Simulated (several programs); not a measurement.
# Many methods on one cell: WO₂ (2H monolayer)

WO₂ as a 2H monolayer, relaxed with r2SCAN in the unnamed code, was computed with several methods. In-plane lattice: a = 2.815 Å, b = 2.815 Å, γ = 120.0°; thickness between the outer nuclei 2.45 Å. Around W lie 6 O at 2.04 Å and 6 W at 2.81 Å; around O lie 3 W at 2.04 Å. All values are calculated for a non-magnetic cell, which may be hypothetical.

```yaml
crystal:
  lattice:
    - [2.81459, 0.00000, 0.00000]
    - [-1.40730, 2.43751, 0.00000]
    - [0.00000, 0.00000, 29.59228]
  atoms:
    - { symbol: W, position: [0.33333, 0.66667, 0.30413] }
    - { symbol: O, position: [0.66667, 0.33333, 0.34554] }
    - { symbol: O, position: [0.66667, 0.33333, 0.26273] }
```
The sheet repeats along a and b alone.

Gaps and times are for a single point on this cell. Times are rough, from shared hosts (AMD EPYC 7R13 Processor; Arm Neoverse V1; NVIDIA H100 80GB HBM3), and each method has its own mesh and cell size. PM6 (MOPAC), PM7 (MOPAC), GFN1-xTB (tblite), GFN2-xTB (tblite) treat a cluster of cells at its zone centre, which samples few k points: where these miss a band edge, the gap comes out too large for that reason alone. Gaps from k meshes are read at a limited set of points (mesh, symmetry points, PBE's band edges), so each method's own least gap may be somewhat smaller. xTB and the PM methods were fitted mostly to molecules, and can miss a solid's gap by electronvolts. Minimal bases can be far off for gaps. Times of the plane-wave ladder aren't listed, since it ran on unlike processors and cards. GLLB-SC's gap includes the derivative discontinuity. d marks a direct gap, i an indirect one (no mark: not told apart), a dash a value that wasn't computed or didn't pass its checks.

```
                              method              kind  gap (eV)  atoms computed  processor time
                   GFN1-xTB (tblite)     tight binding      2.69         cluster               –
                         PM7 (MOPAC)    semi-empirical      3.69         cluster               –
                   GFN2-xTB (tblite)     tight binding      1.62         cluster               –
light PBE (260 eV and a coarse mesh)  light plane-wave    1.43 i               3           3.3 s
                             PBE+SOC         semilocal    1.38 i               3               –
                                 LDA         semilocal    1.35 i               3               –
                                 PBE         semilocal    1.40 i               3               –
              PBE/single zeta (GPAW)       small basis    0.73 i               3               –
                           HSE06+SOC            hybrid    1.98 i               3               –
                             LC-ωPBE            hybrid    6.22 i               3               –
                                PBE0            hybrid    2.67 i               3               –
                             r2SCAN0            hybrid    2.76 i               3               –
                               HSE06            hybrid    2.00 i               3               –
                              r2SCAN         semilocal    1.51 i               3               –
                         PM6 (MOPAC)    semi-empirical      3.36         cluster               –
                      GLLB-SC (GPAW)   model potential      2.01               3               –
```

Against HSE06 (2.00 eV) and with closed or daggered gaps left aside, the nearest gap at the points sampled is that of GLLB-SC (GPAW) (+0.01 eV) and the farthest that of LC-ωPBE (+4.22 eV). HSE06 is only a yardstick of convenience, and nearness to it can be luck.

Only the rows marked +SOC include spin-orbit coupling.
